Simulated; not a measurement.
AgAlS2 as one 4-atom ordering (P3m1) on the wurtzite lattice, relaxed with r2SCAN in a PAW code: the symmetry is P3m1 (No. 156, trigonal); conventional cell a = 3.812 Å, c = 6.780 Å, 21.33 Å³ an atom. Ag is surrounded by 4 S at 2.50–2.52 Å; Al is surrounded by 4 S at 2.12–2.40 Å; S is surrounded by 3 Al at 2.40 Å and 1 Ag at 2.50 Å; S is surrounded by 1 Al at 2.12 Å and 3 Ag at 2.52 Å. The primitive cell holds 4 atoms in 85.34 Å³. Non-magnetic throughout. Whether this structure exists isn't addressed.

Computed values: r2SCAN gives 0.60 eV and r2SCAN0 (25 %) 2.00 eV. HSE06+SOC (6×6×2) gives a least gap of 1.03 eV, direct.

Problem. What is the density?

Solution. The cell holds 1 Ag, 1 Al, 2 S: M = 1×107.868 + 1×26.982 + 2×32.060 = 198.97 u in V = 85.34 Å³. ρ = 1.66054 × M/V = 1.66054 × 198.97/85.34 = 3.872 g/cm³, for the static r2SCAN lattice.

Problem. Interpolate to r2SCANh, with 10 % exact exchange.

Solution. 0.60 + (2.00 − 0.60) × 0.10/0.25 = 1.16 eV; the run gives 1.14 eV (-0.02 eV against the interpolation).

Problem. At what wavelength does absorption set in by HSE06+SOC, excitons left aside?

Solution. λ = 1239.84 eV nm/E: 1204 nm for the least gap. That lies in the infrared.

Only the levels marked +SOC include spin-orbit coupling.

The meshes of the hybrids are coarse, so their gaps aren't converged to the digits shown.

Timing: 7 timed runs behind this (inputs of 4 atoms) needed 22 s to 8.4 min of wall time each (median 2.6 min), on 2 threads of Arm Neoverse N1. Among them: r2SCAN single point, 34 s; r2SCAN relaxation, 2.6 min; r2SCANh single point, 5.1 min; r2SCAN0 single point, 5.8 min. Each time covers all that its run computed. The hosts were shared with other jobs. The program was a development build.
